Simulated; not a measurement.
Level of theory: DFT PBE, scalar-relativistic, plane waves, PAW, and for the lanthanide a 4f-in-core norm-conserving potential. Cutoff 660 eV, Γ-centred meshes of about 0.25 Å⁻¹ or finer for metals and 0.3 Å⁻¹ for insulators (2π included), Gaussian smearing. No spin polarisation.

Temperature and zero-point effects are left out.

Compare these two cells of NdSb, each relaxed at this level.

A.

Space group P6_3/mmc (No. 194). a = 4.469 Å, b = 4.469 Å, c = 7.805 Å, α = 90.00°, β = 90.00°, γ = 120.00°
```
atom  site  symmetry       x       y       z
  Nd    2a      -3m. 0.0000  0.0000  0.5000
  Sb    2d      -6m2  0.6667  0.3333  0.2500
```

B.

Space group Cmcm (No. 63). a = 4.261 Å, b = 12.033 Å, c = 4.818 Å, α = 90.00°, β = 90.00°, γ = 90.00°
```json
{"atom": "Nd", "site": "4c", "symmetry": "m2m", "x": "0.5000", "y": "0.6247", "z": "0.7500"}
{"atom": "Sb", "site": "4c", "symmetry": "m2m", "x": "0.5000", "y": "0.8869", "z": "0.7500"}
```

Question: Which would you expect to be lower, and how large is the difference?

Answer: A is lower, by 17 meV/atom. A has the nickel arsenide type, space group P6_3/mmc (No. 194), 33.7 Å³/atom and no gap on its mesh; B has space group Cmcm (No. 63), 30.9 Å³/atom and no gap. Counting Sb atoms around Nd (those within 1.25 times the shortest such distance or 1.15 times the sum of covalent radii, 1.27 where that leaves under three; a plus sign parts nearer from farther groups), A has Nd 6 and B has Nd 5+2. The lower one is the more open, so pressure narrows the difference. In A, Nd has 6 Sb at 3.23 Å; around Sb lie 6 Nd at 3.23 Å. In B, Nd is surrounded by 5 Sb at 3.16–3.22 Å and 2 Sb at 3.57 Å; around Sb lie 5 Nd at 3.16–3.22 Å, 2 Nd at 3.57 Å and 2 Sb at 3.63 Å. Both come from trial cells of a structure search, whose lowest cell (rock salt type, Fm-3m, 32.5 Å³/atom) lies 126 meV/atom below the lower of the two. The part of the Crystallography Open Database at hand lists NdSb in space groups No. 123, 225; no cell shown has one of them.

The k mesh leaves some 4 meV/atom of noise in the energy of each metallic cell. Spin–orbit coupling, which can matter for Sb, is left out. Cells relaxed within their symmetry can be saddle points. Some structure types and database cells were kept out of the candidates from the start, so a known form may be missing.

The lanthanide is trivalent by construction, without f bands, f moments or other valences.

Run times: 3 of the runs behind this (PBE cell relaxation; inputs of 2 to 4 atoms) took 25 s to 3 min of wall time each, on one thread of Intel Xeon Platinum 8375C (Ice Lake). Launch command: `dft run input.yaml --threads 1 --pin off --max-ram 2816MiB --backend cpu --events-out ev --progress --plain --runs-dir out`. The hosts were shared, so the times are rough. The program was a development build.
